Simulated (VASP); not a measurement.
# InGaAs2: relaxation of cell and atoms with PBEsol

The system is InGaAs2.

```
In Ga As
1.0
     0.00000    5.86000    5.86000
     5.86000    0.00000    5.86000
     5.86000    5.86000    0.00000
In Ga As
4 4 8
Direct
  0.00000 0.00000 0.00000
  0.00000 0.50000 0.00000
  0.50000 0.00000 0.00000
  0.50000 0.50000 0.50000
  0.00000 0.00000 0.50000
  0.00000 0.50000 0.50000
  0.50000 0.00000 0.50000
  0.50000 0.50000 0.00000
  0.12500 0.12500 0.12500
  0.12500 0.12500 0.62500
  0.12500 0.62500 0.12500
  0.12500 0.62500 0.62500
  0.62500 0.12500 0.12500
  0.62500 0.12500 0.62500
  0.62500 0.62500 0.12500
  0.62500 0.62500 0.62500
```

The cell comes from a database or a generator and needn't be the stable form of this composition.

```
Program                : VASP 6.6.1
Task                   : relaxation of cell and atoms
Functional             : PBEsol
Potentials or basis    : VASP PAW PBE potentials, release 64 (In_d, Ga_d, As)
Cutoff                 : 520 eV
k mesh                 : 4 × 4 × 4
Occupations            : gaussian, width 0.03 eV
Spin                   : no spin polarisation
Further INCAR settings : ALGO = Fast; EDIFF = 1e-06; IBRION = 2; EDIFFG = -0.005; NSW = 40; ISIF = 3
```

```yaml
Relaxed_volume: 25.43 Å³/atom
Relaxed_cell: a = 8.314 Å, b = 8.314 Å, c = 8.328 Å, α = 59.94°, β = 59.94°, γ = 60.04°
Space_group_after_relaxing_to_0.05_Å: Ima2 (No. 46)
Energy_gained_by_relaxing: 35.4 meV/atom
Ionic_steps: 16
Pressure_after_relaxing: 0.0 GPa
Largest_force_after_relaxing: 0.004 eV/Å
Band_gap_on_the_k_mesh: 0.02 eV, direct
```

Forces in eV/Å, atoms in the order of the input:
```
In   0.000  0.000  0.003
In   0.000  0.000 -0.002
In   0.000  0.000 -0.002
In   0.000  0.000  0.003
Ga   0.003  0.003  0.001
Ga   0.000  0.000 -0.004
Ga   0.000  0.000 -0.004
Ga  -0.003 -0.003  0.001
As   0.003  0.003  0.001
As   0.000  0.000  0.001
As   0.002  0.000  0.000
As  -0.002  0.000  0.000
As   0.000  0.002  0.000
As   0.000 -0.002  0.000
As  -0.003 -0.003  0.001
As   0.000  0.000  0.001
```

The path:
```csv
step,energy change (eV),largest force (eV/Å),pressure (GPa),volume (Å³)
1,0.0000,1.3607,1.45,402.46
2,-0.4399,0.5332,-1.04,415.82
3,-0.4603,0.3643,-1.60,419.46
4,-0.5628,0.1178,0.07,406.60
5,-0.5630,0.1237,0.00,407.00
6,-0.5659,0.0473,-0.44,406.91
7,-0.5662,0.0442,0.01,406.83
8,-0.5663,0.0350,0.10,406.85
9,-0.5660,0.0224,-0.12,407.89
10,-0.5664,0.0247,-0.11,407.18
11,-0.5664,0.0278,0.00,407.09
12,-0.5664,0.0260,-0.03,407.13
13,-0.5665,0.0087,-0.04,406.98
14,-0.5665,0.0064,-0.01,406.99
15,-0.5666,0.0051,0.04,406.83
16,-0.5666,0.0039,0.01,406.87
```

Final structure:
```
CELL_PARAMETERS angstrom
0.00313 5.88587 5.87219
5.88587 0.00313 5.87219
5.88901 5.88901 0.00000
ATOMIC_POSITIONS crystal
In 0.99997 0.99997 0.99896
In 0.00074 0.50074 0.99926
In 0.50074 0.00074 0.99926
In 0.49997 0.49997 0.50109
Ga 0.99986 0.99986 0.50037
Ga 0.00010 0.50010 0.49990
Ga 0.50010 0.00010 0.49990
Ga 0.49986 0.49986 0.99991
As 0.11964 0.11964 0.14077
As 0.12957 0.12957 0.61112
As 0.13492 0.61520 0.13484
As 0.11520 0.63492 0.61504
As 0.61520 0.13492 0.13484
As 0.63492 0.11520 0.61504
As 0.61964 0.61964 0.11995
As 0.62957 0.62957 0.62974
```

Levels at points of the mesh, in eV from the valence-band top:
```
           k point  band 68  band 69  band 70  band 71  band 72  band 73  band 74  band 75  band 76  band 77
(0.00, 0.00, 0.00)    -0.90    -0.84    -0.25    -0.08     0.00     0.02     0.58     0.78     0.88     1.03
(0.50, 0.00, 0.00)    -1.77    -0.65    -0.65    -0.56    -0.56     1.09     1.09     2.01     2.01     2.17
(0.00, 0.00, 0.50)    -1.64    -0.75    -0.75    -0.47    -0.47     0.83     1.40     1.90     1.92     1.96
(0.50, 0.50, 0.00)    -1.53    -1.22    -1.13    -1.13    -0.89     1.83     2.02     2.50     2.51     2.51
(0.00, 0.50, 0.50)    -1.41    -1.29    -1.16    -1.02    -0.86     1.85     1.89     2.32     2.35     2.67
```

Wall time 120 min on 1 thread of Intel(R) Xeon(R) 6975P-C (Granite Rapids) (shared host), peak memory 0.93 GiB.

Caveat: the PAW data sets were made with another functional, which shifts forces and pressure a little; spin-orbit coupling is left out, which moves the levels of the heavy elements. Expect the measured gap to be larger: semilocal functionals such as PBEsol lack the derivative discontinuity.
